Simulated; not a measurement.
Computed with an electronic-structure code, DFT PBE, scalar-relativistic, plane waves, PAW. All cells share a 420 eV cutoff and Γ-centred k meshes spaced about 0.3 Å⁻¹ or finer (0.25 for metals, 2π included). No spin polarisation.

These are static total energies at zero pressure.

Compare these two cells of In₅TeMo₂, each relaxed at this level.

A.

```
CELL_PARAMETERS angstrom
4.95104 -4.96940 0.00000
4.95104 4.96940 0.00000
0.00000 0.00000 8.14660
ATOMIC_POSITIONS crystal
In 0.50000 0.00000 0.50000
In 0.00000 0.50000 0.50000
In 0.33096 0.66904 0.25542
In 0.33096 0.66904 0.74458
In 0.66904 0.33096 0.25542
In 0.66904 0.33096 0.74458
In 0.17907 0.17907 0.26777
In 0.17907 0.17907 0.73223
In 0.82093 0.82093 0.26777
In 0.82093 0.82093 0.73223
Te 0.00000 0.50000 0.00000
Te 0.50000 0.00000 0.00000
Mo 0.86972 0.13029 0.50000
Mo 0.13029 0.86972 0.50000
Mo 0.36984 0.36984 0.00000
Mo 0.63016 0.63016 0.00000
```

B.

```
CELL_PARAMETERS angstrom
3.26843 0.00000 0.00000
0.00000 3.26843 0.00000
0.00000 0.00000 18.19417
ATOMIC_POSITIONS crystal
In 0.50000 0.50000 0.90141
In 0.00000 0.00000 0.17665
In 0.50000 0.50000 0.31577
In 0.00000 0.00000 0.76778
In 0.50000 0.50000 0.62353
Te 0.00000 0.00000 0.47481
Mo 0.00000 0.00000 0.00297
Mo 0.50000 0.50000 0.07409
```

Question: Which would you expect to be lower, and how large is the difference?

Answer: A is lower, by 30 meV/atom. A has space group Cmmm (No. 65), 25.1 Å³/atom and no gap on its mesh; B has space group P4mm (No. 99), 24.3 Å³/atom and no gap. Counting In or Mo atoms around Te (for each partner element, those within 1.25 times its shortest distance or 1.15 times the sum of covalent radii, where it is the nearest in units of that sum or under 1.3; a plus sign parts groups by distance over the sum of covalent radii; the shortest distance is added where it exceeds 1.18 times the sum of covalent radii), A has Te 2+8+2 and B has Te 8 from 3.6 Å. The lower one is the more open, so pressure narrows the difference. Even the lower one lies +0.09 eV/atom against the reference forms of the elements (uncorrected), so neither is stable at this level. Both come from trial cells of a structure search, whose lowest cell (Pnnm, 25.1 Å³/atom) lies 11 meV/atom below the lower of the two.

The k mesh leaves some 4 meV/atom of noise in the energy of each metallic cell. Spin–orbit coupling, which can matter for Te, is left out. Trial moments fell under 0.15 μB along the way in P4mm; another start might hold them. Cells relaxed within their symmetry can be saddle points. Some candidate types were left out of the draw beforehand, so a known form may be missing.

Wall time of the runs, where recorded: PBE single point (8 atoms), 52 s; PBE cell relaxation (3 runs, 8 to 16 atoms), 10 to 16 min each. They ran on one thread of Arm Neoverse V1. Launch command: `dft run input.yaml --threads 1 --pin off --max-ram 2560MiB --backend cpu --events-out ev --progress --plain --runs-dir out`. Each time covers all that its run computed. The hosts were shared, so the times are rough. The program was a development build.
